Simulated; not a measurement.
WO₂ under strain: Coordination and O-17 quadrupole coupling

Cell: a refined structure from the COD, relaxed with PBE at fixed cell and then changed (z compressed by 1 %, ions relaxed).

```
W O
1.0
     5.57690    0.00000    0.00000
     0.00000    4.89860    0.00000
    -2.89005    0.00000    4.82294
W O
4 8
Direct
  0.23055 0.99297 0.01506
  0.76945 0.49297 0.48494
  0.76945 0.00703 0.98494
  0.23055 0.50703 0.51506
  0.11568 0.21615 0.23941
  0.88432 0.71615 0.26059
  0.88432 0.78385 0.76059
  0.11568 0.28385 0.73941
  0.38886 0.69414 0.29439
  0.61114 0.19414 0.20561
  0.61114 0.30586 0.70561
  0.38886 0.80586 0.79439
```

Atom numbers follow the list; atoms alike are taken as one site, whose name carries the number of the first.

Computed with an electronic-structure code: DFT, PBE, plane waves and PAW, scalar-relativistic, collinear spin, 420 eV cutoff, Γ-centred 8×8×8 k-points, Fermi–Dirac smearing 0.05 eV. Start moments as typed (μB): 2 on each W, none on the rest.

Q(O-17) = -25.58 mb.

Problem. Rank these O sites by |C_Q|, smallest first.
A. O9: 3 W at 1.99–2.07 Å; also 1 W at 3.34 Å
B. O5: 3 W at 1.96–2.01 Å; also 1 W at 3.20 Å

Solution. A (1.69 MHz, η = 0.64), B (1.97 MHz, η = 0.61).

At O9 V_zz stands upright on the plane through its three neighbours (within 1°).

With no gap above 0.1 eV, as in a metal, the gradients converge slowly in k; expect changes of a tenth or more on a denser mesh. Without spin–orbit coupling the gradients at and beside W can be off by some per cent, at some sites by more. At this changed cell the PBE pressure is 9 GPa. The start moments die out, and the run ends without spin.

The run behind this (12 atoms in its input) took 2.7 min of wall time on 4 threads of Arm Neoverse V2, with a peak memory of 2.5 GiB. Launch command: `dft run input.yaml --threads 4 --pin off --max-ram 8192MiB --backend cpu --events-out ev --progress --plain --runs-dir out`. The host was shared with other jobs. The program was a development build.
